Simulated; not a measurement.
input.yaml

```yaml
crystal:
  lattice:
    - [-3.078113441, 3.078113441, 1.6806499388]
    - [3.078113441, -3.078113441, 1.6806499388]
    - [3.078113441, 3.078113441, -1.6806499388]
  atoms:
    - { symbol: Pb, position: [0.0, 0.0, 0.0] }
    - { symbol: Pb, position: [0.75, 0.25, 0.5] }
hamiltonian:
  xc: pbesol
  pseudopotentials:
    kind: paw
    paw:
      Pb: "pseudopotentials/Pb.paw"
basis:
  ecutwfc: 420
  fft_grid_basis: typed
kpoints:
  mp_grid: { grid: [11, 11, 7], shift: [0, 0, 0] }
magnetization:
  spin_polarized: false
scf:
  occupations: { method: fermi_dirac, width: 0.1 }
relax:
  max_steps: 60
  f_tol: 0.01
  cell: {}
output:
  write_density: true
  write_potential: true
  elf: true
  volumetric_format: npy
```

Output

```
Warning: the record states the generating functional pbe (its physics header spells it `PBE`), which answers neither for hamiltonian.xc's functional nor for the pbesol family's — results may be inconsistent (PPs are generated against a specific XC)
Warning: crystal.symmetry: narrowed to the stabiliser of the k-point mesh — unitary ops 16 → 4; excluded 12 operations that carry a point of the 11×11×7 mesh (shift [0, 0, 0]) off the mesh (the run samples exactly the mesh kpoints.mp_grid names, as under crystal.symmetry.detect: false, and its converged state has the mesh's symmetry, not the crystal's; ε∞, the Born charges and the force constants of a linear response (`dielectric:` by the response, `phonons.method: dfpt`) are averaged over those of the crystal's operations that the state keeps within a tolerance, where `mesh_tensors`, `unaveraged_element` or `gamma_mean_max_change_ev_ang2` stands beside them; a row that `dielectric.field_direction` solves alone is averaged likewise, with nothing beside; a Γ-centred mesh of equal divisions is mapped onto itself by every operation and keeps the whole group, as does a half-shifted one under kpoints.further_shifts: images)
Engine: dft, aarch64-unknown-linux-gnu
Pseudopotentials: kind: paw
Pseudopotential: Pb, paw, valence charge 14, recommended cutoff 420 eV (normal) 
Functional definition: PBEsol
  exchange = pbesol_x
  correlation = pbesol_c
Crystal: 2 atoms, lattice volume = 63.695 Å³
Basis set: ecut = 420 eV, 1269 PW (Γ), exchange–correlation on 64×64×64 points (8 copies of the dense FFT grid, shifted against one another)
Bands: 18, of which v1, the nominal top of the filled ones, is band 14 counted from 1 (13 counted from 0)
Symmetry: 4 space group operations
k-points: 234 of 847
Non-local potential: Pb, projectors of the file, l = 0: 2, l = 1: 2, l = 2: 2, l = 3: 2
PAW form: soft (Blöchl's): semilocal exchange-correlation on the pseudo side does not see the compensation charge
PAW frozen core: Pb, regenerated for the run's functional, and the local potential with it (the file was generated under x = pbe(κ = 0.804, μ = 0.2195149727645171), c = pbe(β = 0.06672455060314922))
PAW one-centre angular grid: Pb, 590 points (default); XC on 64 Gauss nodes
Initial density: superposition of atomic densities (neutral atoms: chi_scale 0, normalization atom), corrected by the library's trained network
Initial wavefunctions: pseudopotential atomic-orbital guess
Functional: x = pbesol(κ = 0.804, μ = 0.12345679012345678), c = pbesol(β = 0.046)
SCF iter   1: F=—  HF=-23509.632176 eV  |F-HF|=—  |Δ(HF+E_count)|=         —  Δρ=1.72e-3  dr2=1.63e-3  ethr=1.77e-3  ⟨swp⟩=6.0  Hψ=20665  notcnv=0
SCF iter   2: F=—  HF=-23509.629435 eV  |F-HF|=—  |Δ(HF+E_count)|=   2.74e-3  Δρ=1.03e-3  dr2=6.41e-4  ethr=5.82e-6  ⟨swp⟩=2.8  Hψ=9517  notcnv=0
SCF iter   3: F=—  HF=-23509.629236 eV  |F-HF|=—  |Δ(HF+E_count)|=   1.99e-4  Δρ=3.96e-4  dr2=6.13e-5  ethr=2.29e-6  ⟨swp⟩=2.0  Hψ=7506  notcnv=0
SCF iter   4: F=—  HF=-23509.629223 eV  |F-HF|=—  |Δ(HF+E_count)|=   1.34e-5  Δρ=1.52e-4  dr2=1.57e-5  ethr=2.19e-7  ⟨swp⟩=2.0  Hψ=7516  notcnv=0
SCF iter   5: F=—  HF=-23509.629218 eV  |F-HF|=—  |Δ(HF+E_count)|=   4.57e-6  Δρ=8.32e-5  dr2=4.63e-6  ethr=5.62e-8  ⟨swp⟩=2.0  Hψ=7204  notcnv=0
SCF iter   6: F=—  HF=-23509.629217 eV  |F-HF|=—  |Δ(HF+E_count)|=   1.76e-6  Δρ=2.99e-5  dr2=5.73e-7  ethr=1.65e-8  ⟨swp⟩=3.0  Hψ=7425  notcnv=0
SCF iter   7: F=-23509.629216 eV  HF=-23509.629216 eV  |F-HF|=1.74e-8  |Δ(HF+E_count)|=   2.70e-7  Δρ=5.15e-6  dr2=1.81e-8  ethr=3.57e-10  ⟨swp⟩=7.5  Hψ=27647  notcnv=0
SCF 1 converged in 7 iterations: F = -23509.629216 eV  dr2 = 1.81e-8
relax step   1: F+E_penalty+E_count = -23509.62921624 eV  Δ(F+E_penalty+E_count) = +0.000e0 eV  max|allowed force component| = 4.889e-3 eV/Å  Δτ_max = 0.0000 Å  P = -0.858 GPa  Ω = 63.695 Å³  (7 SCF iters, dr2 threshold 1.00e-7 eV, accepted)
...
SCF iter   4: F=—  HF=-23509.636859 eV  |F-HF|=—  |Δ(HF+E_count)|=  1.27e-10  Δρ=5.09e-7  dr2=1.93e-10  ethr=8.22e-12  ⟨swp⟩=2.4  Hψ=5437  notcnv=0
SCF iter   5: F=-23509.636859 eV  HF=-23509.636859 eV  |F-HF|=1.46e-11  |Δ(HF+E_count)|=  3.64e-12  Δρ=9.62e-8  dr2=4.23e-12  ethr=1.00e-12  ⟨swp⟩=7.5  Hψ=23026  notcnv=0
SCF 6 converged in 5 iterations: F = -23509.636859 eV  dr2 = 4.23e-12
relax step   6: F+E_penalty+E_count = -23509.63685920 eV  Δ(F+E_penalty+E_count) = +1.315e-4 eV  max|allowed force component| = 2.880e-4 eV/Å  Δτ_max = 0.0000 Å  P = -0.001 GPa  Ω = 62.402 Å³  stress off target by 7.91e-3 GPa  SCF on the basis re-selected at this cell (its energy is not comparable with the rows above)  (5 SCF iters)
basis re-selected at this cell: Δ(F+E_penalty+E_count) = +1.315e-4 eV, ΔP = -0.002 GPa vs the last step (what re-selecting the basis moved, of the pressure what is left beyond the Pulay correction that the steps carried, after the strain that the cell walked since its last selection, with what the two solves' SCF thresholds leave and, on support functions, any second-order correction that the steps lacked; it is no measure of the basis error at this ecutwfc). This SCF's stress stands 7.91e-3 GPa from its target on what of the cell is left free (relax.cell.stress_tol is 5.00e-2 GPa) and its largest allowed force component is 2.88e-4 eV/Å (relax.f_tol is 1.00e-2 eV/Å): within both
SCF converged after 5 iterations
Free energy (F): -23509.636859 eV
Harris-Foulkes:  -23509.636859 eV  (|F-HF|=1.46e-11)
Internal energy: -23509.599830 eV  (E = F + TS)
E sigma→0 (E₀):  -23509.618345 eV
Entropy (-TS):   -0.037029 eV (-18.514 meV/atom)
Fermi energy:    10.115972 eV
--- Per-component energies (eV) ---
  E_band       = -90.968938
  E_kinetic    = 579.549545
  E_local      = -2124.345973  (includes V_loc(G=0)·N_el)
  E_nonlocal   = 703.549369
  E_hartree    = 844.774776
  E_xc         = -437.529697
  E_vxc        = -265.029199  (∫ρ·V_xc dr)
  E_paw        = -20513.363215  (= ΣΔE_a)
  E_vpaw       = -674.242280  (= ΣTr[D̂ρ^β])
  E_aug_tail   = 0.000092  (compensation charges beyond the density's cutoff)
  E_ewald      = -2562.358962
  E_core_change = 0.124233  (= ΣΔE_core)
  E_smearing   = -0.037029  (= −TS)
  E_closure    = 0.000000  (closes the sum)
  Σ components = -23509.636859   (vs F -23509.636859, Δ=0.00e0)
--- Forces (eV/Å), atoms counted from 1 ---
  atom   1  Pb    -0.00028802     0.00028802     0.00000000
  atom   2  Pb     0.00028802    -0.00028802    -0.00000000
  max |Σ_I F_I| component: 0.00e0 eV/Å
--- Stress (GPa, compression-positive) ---
       -0.001997       0.005563      -0.003659
        0.005563      -0.001997      -0.003659
       -0.003659      -0.003659       0.001743
  P = ⅓ Tr σ = -0.0008 GPa (-0.008 kbar)
--- Band table (eV; the first three rows and the last of 234) ---
  k-point 0: bands = ["-7.0060", "-6.8803", "-6.8302", "-6.8186", "-6.5397", "-6.5394", "-6.5243", "-6.5216", "-6.4110", "-6.2483", "-1.4329", "4.2735", "8.3257", "8.6283", "13.8113", "15.8781", "15.9578", "16.8497"]
  k-point 1: bands = ["-6.9809", "-6.8840", "-6.8294", "-6.8076", "-6.5550", "-6.5341", "-6.5180", "-6.5083", "-6.4266", "-6.2743", "-1.2714", "3.6354", "8.7984", "8.8458", "14.4152", "14.9134", "14.9775", "16.7069"]
  k-point 2: bands = ["-6.9108", "-6.8902", "-6.8517", "-6.7457", "-6.6024", "-6.5182", "-6.5166", "-6.4800", "-6.4634", "-6.3365", "-0.7881", "2.3675", "9.4831", "9.6901", "13.3119", "13.3812", "16.1489", "16.3345"]
  k-point 233: bands = ["-6.9011", "-6.8946", "-6.6702", "-6.6428", "-6.5894", "-6.5780", "-6.5333", "-6.5220", "-6.5139", "-6.5027", "1.2526", "1.4993", "6.0196", "6.2804", "15.3338", "15.4803", "17.9567", "18.4943"]
--- Relaxed structure (5 steps of the walk, 5 accepted, 1 SCFs on fresh bases) ---
  F+E_penalty+E_count = -23509.63685920 eV   max|allowed force component| = 2.880e-4 eV/Å   (the final SCF, on the basis selected at the relaxed cell)
  cell:  # Å, volume = 62.4023 Å³
    - [-3.063470309550837, 3.013214060213495, 1.6510931458056215]
    - [3.013214060213495, -3.063470309550837, 1.6510931458056215]
    - [3.1363269074959863, 3.1363269074959863, -1.7431375585106088]
  atoms:
    - { symbol: Pb, position: [-0.0023184941689637197, 0.0023184941689637197, 0.0] }
    - { symbol: Pb, position: [0.7523184941689638, 0.2476815058310363, 0.49999999999999994] }
```

The PBEsol relaxation behind this (2 atoms in its input) needed 38 s (wall time) on 2 threads of Arm Neoverse V1. The host was shared with other jobs. The program was a development build.
